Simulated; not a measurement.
input.yaml

```yaml
crystal:
  lattice:
    - [3.5924050535, 0.0, 0.0]
    - [-1.7962025268, 3.111114037, 0.0]
    - [0.0, 0.0, 5.8881980198]
  atoms:
    - { symbol: Bi, position: [0.3333333333, 0.6666666667, 0.25] }
    - { symbol: Bi, position: [0.6666666667, 0.3333333333, 0.75] }
hamiltonian:
  xc: lda
  pseudopotentials:
    kind: paw
    paw:
      Bi: "pseudopotentials/Bi.paw"
basis:
  ecutwfc: 420
  fft_grid_basis: typed
kpoints:
  mp_grid: { grid: [12, 12, 6], shift: [0, 0, 0] }
magnetization:
  spin_polarized: false
scf:
  occupations: { method: fermi_dirac, width: 0.1 }
  lower_state_search: "off"
output:
  stress: true
```

and its output:

```
Warning: the record states the generating functional pbe (its physics header spells it `PBE`), which answers neither for hamiltonian.xc's functional nor for the lda family's — results may be inconsistent (PPs are generated against a specific XC)
Engine: dft, aarch64-unknown-linux-gnu
Pseudopotentials: kind: paw
Pseudopotential: Bi, paw, valence charge 15, recommended cutoff 420 eV (normal) 
Functional definition: SPW92
  exchange = slater_x
  correlation = pw_c
Crystal: 2 atoms, lattice volume = 65.809 Å³
Basis set: ecut = 420 eV, 1291 PW (Γ)
Bands: 19, of which v1, the nominal top of the filled ones, is band 15 counted from 1 (14 counted from 0)
Symmetry: 24 space group operations
Space group: P63/mmc (ITA 194), of the structure as read, at distance tolerance 4.0e-5 Å
k-points: 76 of 864
Non-local potential: Bi, projectors of the file, l = 0: 2, l = 1: 2, l = 2: 2, l = 3: 2
PAW form: soft (Blöchl's): semilocal exchange-correlation on the pseudo side does not see the compensation charge
PAW frozen core: Bi, regenerated for the run's functional, and the local potential with it (the file was generated under x = pbe(κ = 0.804, μ = 0.2195149727645171), c = pbe(β = 0.06672455060314922))
PAW one-centre angular grid: Bi, 590 points (default); XC on 64 Gauss nodes
Initial density: superposition of atomic densities (neutral atoms: chi_scale 0, normalization atom), corrected by the library's trained network
Initial wavefunctions: pseudopotential atomic-orbital guess
Functional: x = slater, c = lda
SCF iter   1: F=—  HF=-24171.401106 eV  |F-HF|=—  |Δ(HF+E_count)|=         —  Δρ=2.96e-3  dr2=3.30e-3  ethr=1.77e-3  ⟨swp⟩=5.9  Hψ=6979  notcnv=0
SCF iter   2: F=—  HF=-24171.399822 eV  |F-HF|=—  |Δ(HF+E_count)|=   1.28e-3  Δρ=1.86e-3  dr2=1.42e-3  ethr=1.10e-5  ⟨swp⟩=2.0  Hψ=2777  notcnv=0
SCF iter   3: F=—  HF=-24171.399615 eV  |F-HF|=—  |Δ(HF+E_count)|=   2.07e-4  Δρ=4.80e-4  dr2=1.31e-4  ethr=4.73e-6  ⟨swp⟩=2.8  Hψ=2595  notcnv=0
SCF iter   4: F=—  HF=-24171.399590 eV  |F-HF|=—  |Δ(HF+E_count)|=   2.54e-5  Δρ=2.65e-4  dr2=2.87e-5  ethr=4.37e-7  ⟨swp⟩=2.0  Hψ=2568  notcnv=0
SCF iter   5: F=—  HF=-24171.399568 eV  |F-HF|=—  |Δ(HF+E_count)|=   2.24e-5  Δρ=1.64e-4  dr2=9.82e-6  ethr=9.56e-8  ⟨swp⟩=1.0  Hψ=1438  notcnv=0
SCF iter   6: F=—  HF=-24171.399564 eV  |F-HF|=—  |Δ(HF+E_count)|=   3.64e-6  Δρ=5.43e-5  dr2=1.09e-6  ethr=3.27e-8  ⟨swp⟩=2.0  Hψ=2369  notcnv=0
SCF iter   7: F=-24171.399564 eV  HF=-24171.399564 eV  |F-HF|=2.04e-8  |Δ(HF+E_count)|=   5.36e-7  Δρ=7.47e-6  dr2=2.39e-8  ethr=3.33e-10  ⟨swp⟩=4.0  Hψ=6647  notcnv=0
SCF 1 converged in 7 iterations: F = -24171.399564 eV  dr2 = 2.39e-8
SCF converged after 7 iterations
Free energy (F): -24171.399564 eV
Harris-Foulkes:  -24171.399564 eV  (|F-HF|=2.04e-8)
Internal energy: -24171.359484 eV  (E = F + TS)
E sigma→0 (E₀):  -24171.379524 eV
Entropy (-TS):   -0.040080 eV (-20.040 meV/atom)
Fermi energy:    10.586795 eV
--- Per-component energies (eV) ---
  E_band       = -197.135015
  E_kinetic    = 604.115515
  E_local      = -2891.653786  (includes V_loc(G=0)·N_el)
  E_nonlocal   = 1127.402188
  E_hartree    = 914.792317
  E_xc         = -300.497770
  E_vxc        = -288.570189  (∫ρ·V_xc dr)
  E_paw        = -20705.355527  (= ΣΔE_a)
  E_vpaw       = -578.018987  (= ΣTr[D̂ρ^β])
  E_aug_tail   = -0.001041  (compensation charges beyond the density's cutoff)
  E_ewald      = -2920.151609
  E_core_change = -0.009770  (= ΣΔE_core)
  E_smearing   = -0.040080  (= −TS)
  E_closure    = -0.000000  (closes the sum)
  Σ components = -24171.399564   (vs F -24171.399564, Δ=0.00e0)
--- Stress (GPa, compression-positive) ---
       -6.011716       0.000000       0.000000
        0.000000      -6.011716       0.000000
        0.000000       0.000000      -5.038396
  P = ⅓ Tr σ = -5.6873 GPa (-56.873 kbar)
```

Timing: the run behind this (2 atoms in its input) took 2 s of wall time on 2 threads of Arm Neoverse V2. The host was shared with other jobs. The program was a development build.
